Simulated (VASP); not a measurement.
Hf2O3:

```
CELL_PARAMETERS angstrom
5.11800 0.00000 0.00000
0.00000 5.18570 0.00000
-0.85866 0.00000 5.21387
ATOMIC_POSITIONS crystal
Hf 0.27550 0.03970 0.20800
Hf 0.72450 0.53970 0.29200
Hf 0.72450 0.96030 0.79200
Hf 0.27550 0.46030 0.70800
O 0.55130 0.25810 0.01990
O 0.55130 0.24190 0.51990
O 0.44870 0.74190 0.98010
O 0.07420 0.33160 0.34670
O 0.92580 0.83160 0.15330
O 0.07420 0.16840 0.84670
```

The cell was built by a generator and needn't be a form met in nature.

| Property | Result |
| --- | --- |
| Program | VASP 6.6.1 |
| Task | relaxation of cell and atoms |
| Functional | PBE |
| Potentials or basis | VASP PAW PBE potentials, release 64 (Hf_pv, O) |
| Cutoff | 600 eV |
| k mesh | 4 × 4 × 4 |
| Occupations | gaussian, width 0.05 eV |
| Spin | no spin polarisation |

At the start: pressure -2.8 GPa; volume 13.84 Å³/atom.

Task: How do energy, volume and symmetry change on relaxing?

Result: Over 48 steps the energy falls by 18.1 meV/atom and the volume is 13.56 Å³/atom (-2.0 %); space group P1 (No. 1, to 0.05 Å).

The path:
| step | energy change (eV) | largest force (eV/Å) | pressure (GPa) | volume (Å³) |
| --- | --- | --- | --- | --- |
| 1 | 0.0000 | 0.9598 | -2.81 | 138.38 |
| 3 | -0.1051 | 0.4730 | 2.48 | 134.63 |
| 5 | -0.1521 | 0.3331 | -0.19 | 136.00 |
| 7 | -0.1669 | 0.2044 | 0.06 | 136.09 |
| 9 | -0.1734 | 0.1197 | -0.19 | 136.26 |
| 11 | -0.1765 | 0.1062 | 0.21 | 135.99 |
| 13 | -0.1777 | 0.0540 | -0.18 | 136.22 |
| 15 | -0.1781 | 0.0339 | 0.09 | 136.07 |
| 17 | -0.1783 | 0.0242 | -0.02 | 136.15 |
| 19 | -0.1784 | 0.0277 | 0.00 | 136.14 |
| 21 | -0.1785 | 0.0201 | -0.02 | 136.13 |
| 23 | -0.1786 | 0.0210 | 0.06 | 136.07 |
| 25 | -0.1787 | 0.0218 | -0.11 | 136.15 |
| 27 | -0.1789 | 0.0323 | -0.06 | 136.10 |
| 29 | -0.1791 | 0.0440 | 0.01 | 136.00 |
| 31 | -0.1793 | 0.0676 | 0.04 | 135.85 |
| 33 | -0.1796 | 0.0428 | 0.02 | 135.89 |
| 35 | -0.1797 | 0.0678 | -0.17 | 135.77 |
| 37 | -0.1803 | 0.0264 | 0.01 | 135.73 |
| 39 | -0.1805 | 0.0142 | -0.07 | 135.66 |
| 41 | -0.1806 | 0.0122 | -0.02 | 135.59 |
| 43 | -0.1806 | 0.0078 | 0.03 | 135.55 |
| 45 | -0.1806 | 0.0050 | -0.04 | 135.58 |
| 47 | -0.1806 | 0.0064 | -0.02 | 135.57 |
| 48 | -0.1806 | 0.0047 | -0.01 | 135.56 |

Final structure:
```
CELL_PARAMETERS angstrom
5.07358 0.00117 0.06565
0.00096 5.19596 -0.03440
-0.78447 -0.03534 5.13237
ATOMIC_POSITIONS crystal
Hf 0.27815 0.04187 0.21285
Hf 0.72594 0.54546 0.28788
Hf 0.72924 0.95331 0.78819
Hf 0.28773 0.45563 0.71188
O 0.54815 0.25689 0.02355
O 0.54519 0.22101 0.52093
O 0.43838 0.74568 0.98002
O 0.07648 0.35446 0.34593
O 0.92295 0.84366 0.16326
O 0.07329 0.15553 0.83211
```

Cost: the PBE cell relaxation behind this (10 atoms in its input) took 82 min of wall time on one MPI rank of AMD EPYC 7R13 (Zen 3). Launch command: `mpirun -np 1 vasp_std > vasp.out`. The host was shared with other jobs.
